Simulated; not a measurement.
The calculation used an electronic-structure code, DFT PBE, scalar-relativistic, plane waves, PAW. Cutoff 420 eV, Γ-centred meshes of about 0.25 Å⁻¹ or finer for metals and 0.3 Å⁻¹ for insulators (2π included), Gaussian smearing. No spin polarisation.

Temperature and zero-point effects are left out.

Two forms of Hg2TeF2 were relaxed alike.

1.

Space group Pmm2 (No. 25). a = 3.246 Å, b = 5.553 Å, c = 6.508 Å, α = 90.00°, β = 90.00°, γ = 90.00°
```csv
atom,site,symmetry,x,y,z
Hg,1a,mm2,0.0000,0.0000,0.9087
Hg,1b,mm2,0.0000,0.5000,0.4788
Te,1a,mm2,0.0000,0.0000,0.3235
F,2h,m..,0.5000,0.2456,0.7326
```

2.

Space group P4_2/mnm (No. 136). a = 5.235 Å, b = 5.235 Å, c = 9.920 Å, α = 90.00°, β = 90.00°, γ = 90.00°
```
atom  site  symmetry       x       y       z
  Hg    4e      2.mm  0.0000  0.0000  0.2102
  Te    2b      m.mm  0.0000  0.0000  0.5000
   F    4g      m.2m  0.7897  0.2103  0.0000
```

Question: Which is lower in energy, and by how much?

Answer: They are level within the accuracy (3 meV/atom apart, with cell 2 the lower in these runs). Cell 1 has space group Pmm2 (No. 25), 23.5 Å³/atom and no gap on its mesh; cell 2 has space group P4_2/mnm (No. 136), 27.2 Å³/atom and a gap of 0.77 eV. The shortest distance is 2.41 Å (Hg–F) in cell 1 and 2.14 Å (Te–F) in cell 2. In cell 1, Hg on its first site has 4 F at 2.41 Å and 1 Te at 2.70 Å; around Te lie 1 Hg at 2.70 Å, 2 Hg at 2.95 Å, 2 Te at 3.25 Å and 4 F at 3.40 Å; F has 2 Hg at 2.41 Å, 2 Hg at 2.71 Å, 2 F at 2.73–2.83 Å, 2 F at 3.25 Å and 2 Te at 3.40 Å; 1 more site not described. In cell 2, Hg is surrounded by 2 F at 2.60 Å and 1 Te at 2.87 Å; Te is surrounded by 2 F at 2.14 Å and 2 Hg at 2.87 Å; around F lie 1 Te at 2.14 Å and 2 Hg at 2.60 Å. Both come from trial cells of a structure search, whose lowest cell (R3m, 26.2 Å³/atom) lies 95 meV/atom below the lower of the two.

For metals, differences of a few meV/atom aren't resolved. No dispersion correction is applied, so the spacing and binding between layers, chains or molecules are poorly described (Pmm2), and this can change margins and order among such cells. These runs have no spin–orbit coupling, which can matter for Hg and Te. Kohn–Sham gaps at this level usually fall short of measured ones. The missing spin–orbit coupling can work the other way here. Cells relaxed within their symmetry can be saddle points. Some candidate types were left out of the draw beforehand, so a known form may be missing.

Timing: 3 of the runs behind this (PBE cell relaxation; inputs of 5 to 10 atoms) took 3.4 to 13 min of wall time each, on one thread of Arm Neoverse V2. Launch command: `dft run input.yaml --threads 1 --pin off --max-ram 2560MiB --backend cpu --events-out ev --progress --plain --runs-dir out`. The hosts were shared, and the program was a development build.
